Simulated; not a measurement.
## WC-type RaB

Method: PBE, scalar-relativistic; no spin polarisation; PAW, 600 eV, 10×10×10 k-mesh, Gaussian smearing of 0.05 eV; PAW files: the program's generated set soft_2.

```
CELL_PARAMETERS angstrom
4.35830 0.00000 0.00000
-2.17915 3.77440 0.00000
0.00000 0.00000 3.79344
ATOMIC_POSITIONS crystal
Ra 0.00000 0.00000 0.00000
B 0.66667 0.33333 0.50000
```

The start was a prototype's sites filled with these elements, not a measured cell.

The geometry was relaxed with PBE and stays fixed; the gap of the first row includes a band path, the others are on their meshes. A negative pressure means that the level wants a smaller cell.

| level | k-mesh | gap (eV) | P (GPa) | rough cost (core-min) |
| --- | --- | --- | --- | --- |
| PBE | 10×10×10 | metal | 0.1 | – |
| LDA | 10×10×10 | metal | -2.6 | 0.28 |
| PBE with spin–orbit coupling | 10×10×10 | metal | -0.2 | 1.4 |

Question: Give the gap and the pressure for PBEsol (10×10×10).

Answer: Gap zero (metallic), pressure -1.7 GPa; cost roughly 19 core-seconds.

Question: What do the gap and the pressure become under r²SCAN (10×10×10)?

Answer: Gap zero (metallic), pressure 0.4 GPa; cost of the order of 30 core-seconds.

**Reading the ladder.**

To first order a pressure P at this geometry moves the equilibrium volume by ΔV/V ≈ P/B0, with B0 = 25 GPa from PBE's equation of state: PBE with spin–orbit coupling −0.23/24.7 = −0.9 %, about 30.9 Å³/atom; r²SCAN 0.41/24.7 = +1.7 %, about 31.7 Å³/atom; PBEsol −1.68/24.7 = −6.8 %, about 29.1 Å³/atom; LDA −2.62/24.7 = −10.6 %, about 27.9 Å³/atom (from 31.20). These are estimates, not relaxations, and those over 6 % overshoot where the cell shrinks, since it stiffens.

The pressures rise from LDA over PBEsol to PBE. The gradient terms favour an uneven density and so weaken the binding; PBEsol's are smaller than PBE's, and LDA has none.

The cell is a metal with an odd number of electrons, and spin polarisation wasn't tried.

Pressures are a third of the stress tensor's trace; costs are rough, on shared cores.
